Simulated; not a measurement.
Method: DFT PBE, scalar-relativistic, plane waves, PAW. The screen uses 420 eV, coarse Γ-centred meshes (up to 0.6 Å⁻¹ on the start cell), Gaussian smearing of 0.15 eV, tolerances of 0.08 eV/Å and 0.8 GPa and 16 steps at most, with the symmetry of each start kept. Magnetic atoms start with parallel moments. Energies are free energies per atom, good to about 0.1 eV/atom between metallic cells, end volumes are rough, and groups of ends are read at 0.1 Å.

Two trial cells of TiGa₂S₄, not yet relaxed:

A.

```cif
data_structure
_symmetry_space_group_name_H-M 'P-3m1'
_symmetry_Int_Tables_number 164
_cell_length_a 3.6800
_cell_length_b 3.6800
_cell_length_c 11.9000
_cell_angle_alpha 90.000
_cell_angle_beta 90.000
_cell_angle_gamma 120.000
_cell_volume 139.56
loop_
_atom_site_label
_atom_site_type_symbol
_atom_site_symmetry_multiplicity
_atom_site_Wyckoff_symbol
_atom_site_fract_x
_atom_site_fract_y
_atom_site_fract_z
_atom_site_occupancy
Ti1 Ti 1 a 0.00000 0.00000 0.00000 1
Ga1 Ga 2 d 0.66667 0.33333 0.69700 1
S1 S 2 d 0.66667 0.33333 0.88800 1
S2 S 2 d 0.33333 0.66667 0.62700 1
```

B.

```cif
data_structure
_symmetry_space_group_name_H-M 'Cmmm'
_symmetry_Int_Tables_number 65
_cell_length_a 5.4195
_cell_length_b 6.6133
_cell_length_c 8.5410
_cell_angle_alpha 90.000
_cell_angle_beta 90.000
_cell_angle_gamma 90.000
_cell_volume 306.11
loop_
_atom_site_label
_atom_site_type_symbol
_atom_site_symmetry_multiplicity
_atom_site_Wyckoff_symbol
_atom_site_fract_x
_atom_site_fract_y
_atom_site_fract_z
_atom_site_occupancy
Ti1 Ti 2 a 0.00000 0.00000 0.00000 1
Ga1 Ga 4 e 0.25000 0.25000 0.00000 1
S1 S 2 c 0.50000 0.00000 0.50000 1
S2 S 4 k 0.00000 0.00000 0.73079 1
S3 S 2 d 0.00000 0.00000 0.50000 1
```

Question: Does the order of the two change on relaxation?

Answer: As given, A is lower by 1.95 eV/atom. Relaxed, A is lower by 1.13 eV/atom, so the order holds. A goes from P-3m1 at 19.9 Å³/atom to P-3m1 at 21.5 Å³/atom and gains 0.03 eV/atom. B goes from Cmmm at 21.9 Å³/atom to Cmmm at 29.1 Å³/atom and gains 0.85 eV/atom. The closest pair in A goes from Ga–S at 2.27 Å to Ga–S at 2.28 Å. The closest pair in B goes from S–S at 1.97 Å to Ti–S at 2.21 Å. At the end: counting S atoms around Ga and Ti (those within 1.25 times the shortest such distance or 1.15 times the sum of covalent radii, 1.27 where that leaves under three; the shortest distance is added where it exceeds 1.18 times the sum of covalent radii), A has Ti 6, Ga 4 and B has Ti 2, Ga 4 from 3.4 Å. B holds S–S chains (shortest 2.34 Å); in A the shortest S–S distance is 3.42 Å.

No dispersion correction is applied, so the spacing and binding between layers, chains or molecules are poorly described (P-3m1), and this can change margins and order among such cells. Other magnetic orders may lie lower.

Cost: of two of the runs behind this (PBE cell relaxation; inputs of 7 atoms), the shorter needed 67 s of wall time and the longer 8.1 min, on one thread of AMD EPYC (Zen 3). Launch command: `dft run input.yaml --threads 1 --pin off --max-ram 2560MiB --backend cpu --events-out ev --progress --plain --runs-dir out`. The hosts were shared, so the times are rough. The program was a development build.
